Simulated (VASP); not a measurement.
## VASP 6.6.1, r²SCAN single-point calculation, ZnO (strained zincblende)

INCAR

```
LELF = .TRUE.
LCHARG = .TRUE.
EDIFF = 1E-7
LWAVE = .FALSE.
LREAL = .FALSE.
NELM = 120
SIGMA = 0.01
ALGO = Normal
ENCUT = 520
PREC = Accurate
NSW = 0
IBRION = -1
NBANDS = 16
METAGGA = R2SCAN
ISIF = 2
ISMEAR = 0
LASPH = .TRUE.
```

KPOINTS

```
KPOINTS created by Atomic Simulation Environment
0
Gamma
10 10 10
0 0 0
```

KPOINTS_OPT

```
special points
6
Reciprocal
0.0000000000 0.0000000000 0.0000000000 1
-0.5000000000 -0.5000000000 0.0000000000 1
-0.3750000000 -0.3750000000 0.2500000000 1
-0.3750000000 0.0000000000 0.3750000000 1
0.0000000000 0.0000000000 0.5000000000 1
-0.5000000000 -0.2500000000 0.2500000000 1
```

POSCAR

```
Zn O
 1.0000000000000000
     0.0000000000000000    2.2866375930000000    2.2763938208000001
     2.2866375930000000    0.0000000000000000    2.2763938208000001
     2.2866375930000000    2.2866375930000000    0.0000000000000000
 Zn  O
   1   1
Cartesian
  0.0000000000000000  0.0000000000000000  0.0000000000000000
  1.1433187965000000  1.1433187965000000  1.1381969104000000
```

VASP ran with the recommended PBE PAW datasets (18 valence electrons in the cell).

Command

```
mpirun -np 1 vasp_std
```

OSZICAR

```
N       E                     dE             d eps       ncg     rms          rms(c)
DAV:   1     0.834430217859E+02    0.83443E+02   -0.98248E+03  3376   0.165E+03
DAV:   2    -0.178086373608E+02   -0.10125E+03   -0.91811E+02  3568   0.300E+02
DAV:   3    -0.232685987400E+02   -0.54600E+01   -0.54383E+01  3856   0.712E+01
DAV:   4    -0.232964723588E+02   -0.27874E-01   -0.27872E-01  3912   0.514E+00
DAV:   5    -0.232965683821E+02   -0.96023E-04   -0.96023E-04  4008   0.284E-01    0.101E+01
DAV:   6    -0.180423321762E+02    0.52542E+01   -0.19983E+00  4464   0.531E+01    0.717E+00
DAV:   7    -0.181313296956E+02   -0.88998E-01   -0.11540E+00  3760   0.142E+01    0.360E+00
DAV:   8    -0.181411593819E+02   -0.98297E-02   -0.63137E-02  4480   0.350E+00    0.162E+00
DAV:   9    -0.181407352273E+02    0.42415E-03   -0.17235E-02  3408   0.146E+00    0.192E-01
DAV:  10    -0.181406539115E+02    0.81316E-04   -0.21240E-03  4536   0.100E+00    0.721E-02
DAV:  11    -0.181408453470E+02   -0.19144E-03   -0.92671E-04  4176   0.329E-01    0.645E-02
DAV:  12    -0.181407437960E+02    0.10155E-03   -0.12285E-04  4096   0.173E-01    0.175E-02
DAV:  13    -0.181407326683E+02    0.11128E-04   -0.22949E-05  3720   0.469E-02    0.384E-03
DAV:  14    -0.181407346156E+02   -0.19473E-05   -0.41412E-07  3808   0.725E-03    0.142E-03
DAV:  15    -0.181407336000E+02    0.10157E-05   -0.36046E-08  2248   0.683E-03    0.101E-03
DAV:  16    -0.181407331262E+02    0.47373E-06   -0.21538E-08  1776   0.410E-03    0.172E-04
DAV:  17    -0.181407330938E+02    0.32403E-07   -0.14286E-08  1728   0.106E-03
   1 F= -.18140733E+02 E0= -.18140733E+02  d E =-.970377-143
       N       E                     dE             ncg
DAV:   1     0.157474192057E+04   -0.36776E+04      200
DAV:   2     0.979918660131E+03   -0.59482E+03      232
DAV:   3     0.947739149165E+03   -0.32180E+02      224
DAV:   4     0.947564832636E+03   -0.17432E+00      248
DAV:   5     0.947564350327E+03   -0.48231E-03      224
DAV:   6     0.947564347752E+03   -0.25745E-05      248
DAV:   7     0.947564347735E+03   -0.17405E-07      184
```

From OUTCAR

```
k-points           NKPTS =    102   k-points in BZ     NKDIM =    102   number of bands    NBANDS=     16

   NELECT =      18.0000    total number of electrons

   dimension x,y,z NGX =    24 NGY =   24 NGZ =   24
   dimension x,y,z NGXF=    48 NGYF=   48 NGZF=   48

  energy-cutoff  :      520.00
  volume of cell :       23.81
      direct lattice vectors                 reciprocal lattice vectors
     0.000000000  2.286637593  2.276393821    -0.218661672  0.218661672  0.219645650
     2.286637593  0.000000000  2.276393821     0.218661672 -0.218661672  0.219645650
     2.286637593  2.286637593  0.000000000     0.218661672  0.218661672 -0.219645650

 k-points in reciprocal lattice and weights: KPOINTS created by Atomic Simulation Env
   0.00000000  0.00000000  0.00000000       0.001
   0.10000000 -0.00000000  0.00000000       0.008
   0.20000000 -0.00000000  0.00000000       0.008
   0.30000000  0.00000000  0.00000000       0.008
   0.40000000 -0.00000000  0.00000000       0.008
   0.50000000 -0.00000000  0.00000000       0.004
   0.10000000  0.10000000  0.00000000       0.002
   0.20000000  0.10000000  0.00000000       0.008
   ...

 E-fermi :   1.0282

 k-point     1 :       0.0000    0.0000    0.0000
  band No.  band energies     occupation
      1     -18.2245      2.00000
      2      -5.0262      2.00000
      3      -5.0262      2.00000
      4      -5.0189      2.00000
      5      -3.6389      2.00000
      6      -3.6359      2.00000
      7       0.8382      2.00000
      8       0.8382      2.00000
      9       0.8501      2.00000
     10       1.9555      0.00000
     11      15.1298      0.00000
     12      15.1396      0.00000
     13      15.1398      0.00000
     14      21.7443      0.00000
     15      22.1698      0.00000
     16      22.1698      0.00000

 k-point     2 :       0.1000   -0.0000    0.0000
  band No.  band energies     occupation
      1     -18.1649      2.00000
      2      -5.0721      2.00000
      3      -4.9944      2.00000
      4      -4.9889      2.00000
      5      -3.6436      2.00000
      6      -3.6409      2.00000
      7       0.1449      2.00000
      8       0.7625      2.00000
      9       0.7708      2.00000
     10       2.7256      0.00000
     11      14.2559      0.00000
     12      15.2248      0.00000
     13      15.2264      0.00000
     14      20.8893      0.00000
     15      21.2875      0.00000
     16      21.3804      0.00000

 k-point     3 :       0.2000   -0.0000    0.0000
  band No.  band energies     occupation
      1     -18.0059      2.00000
      2      -5.1583      2.00000
      3      -4.9151      2.00000
      4      -4.9084      2.00000
      5      -3.6457      2.00000
      6      -3.6444      2.00000
      7      -0.9059      2.00000
      8       0.5628      2.00000
      9       0.5723      2.00000
     10       3.9579      0.00000
     11      12.6070      0.00000
     12      15.2996      0.00000
     13      15.3266      0.00000
     14      19.8183      0.00000
     15      20.6648      0.00000
     16      20.7251      0.00000

 k-point     4 :       0.3000    0.0000    0.0000
  band No.  band energies     occupation
      1     -17.8023      2.00000
      2      -5.1624      2.00000
      3      -4.8289      2.00000
      4      -4.8202      2.00000
      5      -3.6234      2.00000
      6      -3.6225      2.00000
      7      -1.9730      2.00000
      8       0.3101      2.00000
      9       0.3213      2.00000
     10       5.2463      0.00000
     11      11.0714      0.00000
     12      15.1109      0.00000
     13      15.1668      0.00000
     14      19.1654      0.00000
     15      21.0696      0.00000
     16      21.0965      0.00000

 k-point     5 :       0.4000   -0.0000    0.0000
  band No.  band energies     occupation
      1     -17.6317      2.00000
      2      -5.0141      2.00000
      3      -4.7728      2.00000
      4      -4.7624      2.00000
      5      -3.5788      2.00000
      6      -3.5758      2.00000
      7      -2.8920      2.00000
      8       0.0974      2.00000
      9       0.1102      2.00000
     10       6.3801      0.00000
     11       9.8948      0.00000
     12      14.8150      0.00000
     13      14.8854      0.00000
     14      18.9128      0.00000
     15      22.1171      0.00000
     16      22.1341      0.00000

 k-point     6 :       0.5000   -0.0000    0.0000
  band No.  band energies     occupation
      1     -17.5651      2.00000
      2      -4.8704      2.00000
      3      -4.7554      2.00000
      4      -4.7443      2.00000
      5      -3.5538      2.00000
      6      -3.5499      2.00000
      7      -3.3171      2.00000
      8       0.0132      2.00000
      9       0.0267      2.00000
     10       6.9289      0.00000
     11       9.3584      0.00000
     12      14.6851      0.00000
     13      14.7591      0.00000
     14      18.8721      0.00000
     15      22.7574      0.00000
     16      22.7794      0.00000

 k-point     7 :       0.1000    0.1000    0.0000
  band No.  band energies     occupation
      1     -18.1448      2.00000
      2      -5.1067      2.00000
      3      -4.9708      2.00000
      4      -4.9708      2.00000
      5      -3.6649      2.00000
      6      -3.6243      2.00000
      7       0.1479      2.00000
      8       0.6431      2.00000
      9       0.6431      2.00000
     10       2.9413      0.00000
     11      14.2760      0.00000
     12      15.1100      0.00000
     13      15.1101      0.00000
     14      19.0729      0.00000
     15      23.0171      0.00000
     16      23.0172      0.00000

 k-point     8 :       0.2000    0.1000    0.0000
  band No.  band energies     occupation
      1     -18.0190      2.00000
      2      -5.1913      2.00000
      3      -4.9004      2.00000
      4      -4.8925      2.00000
      5      -3.6889      2.00000
      6      -3.6115      2.00000
      7      -0.6115      2.00000
      8       0.4064      2.00000
      9       0.4898      2.00000
     10       3.9064      0.00000
     11      13.0776      0.00000
     12      15.0365      0.00000
     13      15.1366      0.00000
     14      18.0689      0.00000
     15      22.1910      0.00000
     16      22.6592      0.00000

 k-point     9 :       0.3000    0.1000    0.0000
  band No.  band energies     occupation
      1     -17.8302      2.00000
      2      -5.2122      2.00000
      3      -4.8172      2.00000
      4      -4.7979      2.00000
      5      -3.6826      2.00000
      6      -3.5893      2.00000
      7      -1.6091      2.00000
      8       0.1372      2.00000
      9       0.2574      2.00000
     10       5.1253      0.00000
     11      11.6028      0.00000
     12      14.5520      0.00000
     13      15.0882      0.00000
     14      18.4932      0.00000
     15      21.4060      0.00000
     16      22.5662      0.00000

 k-point    10 :       0.4000    0.1000    0.0000
  band No.  band energies     occupation
      1     -17.6485      2.00000
      2      -5.0834      2.00000
      3      -4.7505      2.00000
      4      -4.7306      2.00000
      5      -3.6241      2.00000
      6      -3.5563      2.00000
      7      -2.5895      2.00000
      8      -0.0651      2.00000
      9      -0.0229      2.00000
     10       6.3493      0.00000
     11      10.2904      0.00000
     12      14.1365      0.00000
     13      14.9217      0.00000
     14      19.1955      0.00000
     15      21.4482      0.00000
     16      23.0367      0.00000

 k-point    11 :       0.5000    0.1000    0.0000
  band No.  band energies     occupation
      1     -17.5472      2.00000
      2      -4.8740      2.00000
      3      -4.7074      2.00000
      4      -4.7046      2.00000
      5      -3.5483      2.00000
      6      -3.5384      2.00000
      7      -3.2669      2.00000
      8      -0.2470      2.00000
      9      -0.1143      2.00000
     10       7.2656      0.00000
     11       9.3827      0.00000
     12      13.9217      0.00000
     13      14.8133      0.00000
     14      19.5832      0.00000
     15      22.1049      0.00000
     16      23.1050      0.00000

 k-point    12 :      -0.4000    0.1000    0.0000
  band No.  band energies     occupation
      1     -17.5696      2.00000
      2      -4.8795      2.00000
      3      -4.7535      2.00000
      4      -4.7240      2.00000
      5      -3.5923      2.00000
      6      -3.5351      2.00000
      7      -3.0927      2.00000
      8      -0.3209      2.00000
      9       0.0155      2.00000
     10       7.0633      0.00000
     11       9.6020      0.00000
     12      13.8346      0.00000
     13      14.9258      0.00000
     14      19.8374      0.00000
     15      21.9328      0.00000
     16      22.5674      0.00000

 ...

  Total       -0.0744227     -0.0744227     -0.0450265      0.0000000      0.0000000      0.0000000
  in kB       -5.0089214     -5.0089214     -3.0304444      0.0000000      0.0000000      0.0000000
  external PRESSURE =      -4.3494291 kB  Pullay stress =       0.0000000 kB

 POSITION                                       TOTAL-FORCE (eV/Angst)
 -----------------------------------------------------------------------------------
      0.00000      0.00000      0.00000        -0.000000     -0.000000     -0.000000
      1.14332      1.14332      1.13820         0.000000      0.000000      0.000000
 -----------------------------------------------------------------------------------
    total drift:                                0.000023      0.000023      0.000039

  FREE ENERGIE OF THE ION-ELECTRON SYSTEM (eV)
  ---------------------------------------------------
  free  energy   TOTEN  =       -18.1407330938 eV

  energy  without entropy=      -18.1407330938  energy(sigma->0) =      -18.14073309
```

The gap between bands v and c is 1.11 eV. The least direct gap is 1.11 eV and the pressure is -0.4 GPa.

Band v is the last that the valence electrons fill when counted band by band, and c is the next.

The run took about 46 s on one core of a shared host (Intel Xeon 6975P-C) and held 0.18 GiB at most.
